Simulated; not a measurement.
**A sheet of PtSe2 under strain**

A free-standing layer, 3 atoms in a cell of 3.706 × 3.706 Å at 120° (1T type), 2.65 Å between its outer nuclei, the layer of the known bulk crystal. The program: PBE+D3(BJ), PAW, 420 eV, 12×12×1 mesh. It is strained by x per cent equally along both axes, atoms relaxed; y is the tensile stress along x per length. The small cell can't ripple, as a free sheet would under compression.

| x (%) | y (N/m) |
| --- | --- |
| -4.0 | -4.05 |
| -2.0 | -1.99 |
| 0.0 | -0.02 |
| 2.0 | 1.75 |
| 4.0 | ? |
| 7.0 | 5.26 |

Question: Fit y = c1 x + c2 x² to the other rows, give the stiffness, and predict the missing row.

Answer: Least squares on the rows shown. y = 0.9212 x − 0.02419 x². The stiffness C11 + C12 is 100 c1 = 92 N/m, and the parabola would peak at x = 19 %, far outside the rows, so that is no strength. At x = 4.0 the fit asked for gives 3.30 N/m. The run gave 3.32 N/m, so the fit is 0.02 N/m too low, within the rms miss on the fitted rows (0.03 N/m).

Spin–orbit coupling is left out, which can shift energies with elements as heavy as these.

Wall times with 3 atoms in the input, where recorded: PBE+D3(BJ) cell relaxation, 17 s on 2 threads of Arm Neoverse V2; PBE+D3(BJ) relaxation (5 runs), 21 to 27 s each on 2 threads of Intel Xeon Platinum 8488C (Sapphire Rapids). This isn't a like-for-like benchmark. The hosts were shared with other jobs. The program was a development build.
